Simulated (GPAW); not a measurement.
**NbW: relaxation of cell and atoms with RPBE**

Crystal: NbW.

```
Nb W
1.0
     0.00000    2.67934    2.67934
     2.67934    0.00000    2.67934
     2.67934    2.67934    0.00000
Nb W
1 1
Direct
  0.00000 0.00000 0.00000
  0.50000 0.50000 0.50000
```

The cell was built by a generator and needn't be a form met in nature.

- Program: GPAW 26.7.0
- Task: relaxation of cell and atoms
- Functional: RPBE
- Potentials or basis: the program's PAW data sets (release 1.2.1) made for this functional
- Cutoff: 600 eV
- Basis: pw
- k mesh: 6 × 6 × 6
- Occupations: fermi-dirac, width 0.05 eV
- Spin: no spin polarisation
- Maxiter: 150
- Optimizer: BFGS
- Fmax: 0.02 eV/Å
- Max steps: 60

```
Relaxed volume                         : 19.53 Å³/atom
Relaxed cell                           : a = 3.809 Å, b = 3.809 Å, c = 3.809 Å, α = 60.00°, β = 60.00°, γ = 60.00°
Space group after relaxing (to 0.05 Å) : Fm-3m (No. 225)
Energy gained by relaxing              : 2.2 meV/atom
Ionic steps                            : 3
Pressure after relaxing                : 0.0 GPa
Band gap on the k mesh                 : none (metal or under the smearing width)
```

Step by step:
```
step  energy change (eV)  largest force (eV/Å)  pressure (GPa)  volume (Å³)
   1              0.0000                0.0000            2.45        38.47
   2             -0.0029                0.0000            1.44        38.71
   3             -0.0045                0.0000            0.01        39.07
```

Final structure:
```yaml
crystal:
  lattice:
    - [0.00000, 2.69320, 2.69320]
    - [2.69320, 0.00000, 2.69320]
    - [2.69320, 2.69320, 0.00000]
  atoms:
    - { symbol: Nb, position: [0.00000, 0.00000, 0.00000] }
    - { symbol: W, position: [0.50000, 0.50000, 0.50000] }
```

Levels at points of the mesh, in eV from the Fermi level:
```csv
k point,band 11,band 12,band 13,band 14,band 15,band 16,band 17,band 18
"(0.00, 0.00, 0.00)",-3.29,-2.91,-2.91,-2.91,4.92,4.92,4.92,7.48
"(0.50, 0.50, 0.00)",-2.39,-1.69,0.03,1.40,1.40,2.35,2.35,5.27
"(0.50, 0.50, 0.50)",-0.51,-0.51,-0.22,-0.22,1.07,1.07,1.67,1.67
```

It took 32 s on 1 thread of Arm Neoverse V2, on a shared host, peak memory 0.17 GiB.

Caveat: the real-space grid changes only in steps as the cell moves. Spin-orbit coupling is left out, which matters for the levels of W.
